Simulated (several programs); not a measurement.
## Mg2Ge (antifluorite) from semi-empirical methods to plane-wave DFT

Measured values to be reproduced:
- volume: 21.74 Å³ an atom (from the lattice constants; cubic cell edge; a printed reference work on germanium chemistry and intermetallic germanide crystal data)

Mg2Ge (antifluorite), relaxed with r2SCAN in the unnamed code, was computed with several methods. Space group Fm-3m (No. 225), cubic; a = 6.366 Å in the conventional setting, 21.50 Å³ an atom. Ge is surrounded by 8 Mg at 2.76 Å; Mg is surrounded by 4 Ge at 2.76 Å. The values are computed, spin-unpolarised.

```cif
data_structure
_symmetry_space_group_name_H-M 'Fm-3m'
_symmetry_Int_Tables_number 225
_cell_length_a 6.3662
_cell_length_b 6.3662
_cell_length_c 6.3662
_cell_angle_alpha 90.000
_cell_angle_beta 90.000
_cell_angle_gamma 90.000
_cell_volume 258.01
loop_
_atom_site_label
_atom_site_type_symbol
_atom_site_symmetry_multiplicity
_atom_site_Wyckoff_symbol
_atom_site_fract_x
_atom_site_fract_y
_atom_site_fract_z
_atom_site_occupancy
Ge1 Ge 4 a 0.00000 0.00000 0.00000 1
Mg1 Mg 8 c 0.25000 0.75000 0.75000 1
```

Gaps and times are for a single point on this cell; volume and bulk modulus come from each method's own relaxation or energy curve at fixed shape. Times are rough, from shared hosts (AMD EPYC 7R13 Processor; Arm Neoverse V1). PM6 (MOPAC), PM7 (MOPAC), GFN1-xTB (tblite) treat a cluster of cells at its zone centre, which samples few k points: where these miss a band edge, the gap comes out too large for that reason alone. Gaps from k meshes are read at a limited set of points (mesh, symmetry points, PBE's band edges), so each method's own least gap may be somewhat smaller. xTB and the PM methods were fitted mostly to molecules, and can miss a solid's gap by electronvolts. Minimal bases can be far off for gaps. Times of the plane-wave ladder aren't listed, since it ran on unlike processors and cards. GLLB-SC's gap includes the derivative discontinuity. d marks a direct gap, i an indirect one (no mark: not told apart), a dash a value that wasn't computed or didn't pass its checks.

```json
{"method": "light PBE (260 eV and a coarse mesh)", "kind": "light plane-wave", "gap (eV)": "0.10 i", "own volume (Å³/atom)": "–", "bulk modulus (GPa)": "–", "atoms computed": "3", "processor time": "0.89 s"}
{"method": "PBE", "kind": "semilocal", "gap (eV)": "0.14 i", "own volume (Å³/atom)": "22.04", "bulk modulus (GPa)": "50", "atoms computed": "3", "processor time": "–"}
{"method": "PM6 (MOPAC)", "kind": "semi-empirical", "gap (eV)": "7.51", "own volume (Å³/atom)": "–", "bulk modulus (GPa)": "–", "atoms computed": "cluster", "processor time": "–"}
{"method": "PM7 (MOPAC)", "kind": "semi-empirical", "gap (eV)": "5.52", "own volume (Å³/atom)": "–", "bulk modulus (GPa)": "–", "atoms computed": "cluster", "processor time": "–"}
{"method": "r2SCAN", "kind": "semilocal", "gap (eV)": "0.44 i", "own volume (Å³/atom)": "21.50", "bulk modulus (GPa)": "56", "atoms computed": "3", "processor time": "–"}
{"method": "GFN1-xTB (tblite)", "kind": "tight binding", "gap (eV)": "0", "own volume (Å³/atom)": "–", "bulk modulus (GPa)": "–", "atoms computed": "cluster", "processor time": "–"}
{"method": "GLLB-SC (GPAW)", "kind": "model potential", "gap (eV)": "0.51", "own volume (Å³/atom)": "–", "bulk modulus (GPa)": "–", "atoms computed": "3", "processor time": "–"}
{"method": "PBE/DZVP (CP2K)", "kind": "small basis", "gap (eV)": "0.40 i", "own volume (Å³/atom)": "–", "bulk modulus (GPa)": "–", "atoms computed": "3", "processor time": "–"}
{"method": "PBE/single zeta (GPAW)", "kind": "small basis", "gap (eV)": "0.38 i", "own volume (Å³/atom)": "–", "bulk modulus (GPa)": "–", "atoms computed": "3", "processor time": "–"}
{"method": "PBE/SZV (CP2K)", "kind": "small basis", "gap (eV)": "overlap 1.12", "own volume (Å³/atom)": "–", "bulk modulus (GPa)": "–", "atoms computed": "3", "processor time": "–"}
{"method": "PBE+SOC", "kind": "semilocal", "gap (eV)": "0.08 i", "own volume (Å³/atom)": "–", "bulk modulus (GPa)": "–", "atoms computed": "3", "processor time": "–"}
{"method": "HSE06", "kind": "hybrid", "gap (eV)": "0.51 i", "own volume (Å³/atom)": "–", "bulk modulus (GPa)": "–", "atoms computed": "3", "processor time": "–"}
```

Against HSE06 (0.51 eV) and with closed or daggered gaps left aside, the nearest gap at the points sampled is that of GLLB-SC (GPAW) (0.00 eV) and the farthest that of PM6 (MOPAC) (+7.00 eV). HSE06 is only a yardstick of convenience, and nearness to it can be luck.

Runs without a result: GFN2-xTB (tblite) (single point).

Comparison with experiment:
- Volume, measured 21.74 Å³ an atom: PBE +1.3 %, r2SCAN -1.1 %.
The calculations are for a static lattice; samples hold vibrations, temperature and, in optical gaps, excitons. A measured value is shown where most reports agree with it, and only for the quantities listed.

Only the rows marked +SOC include spin-orbit coupling.
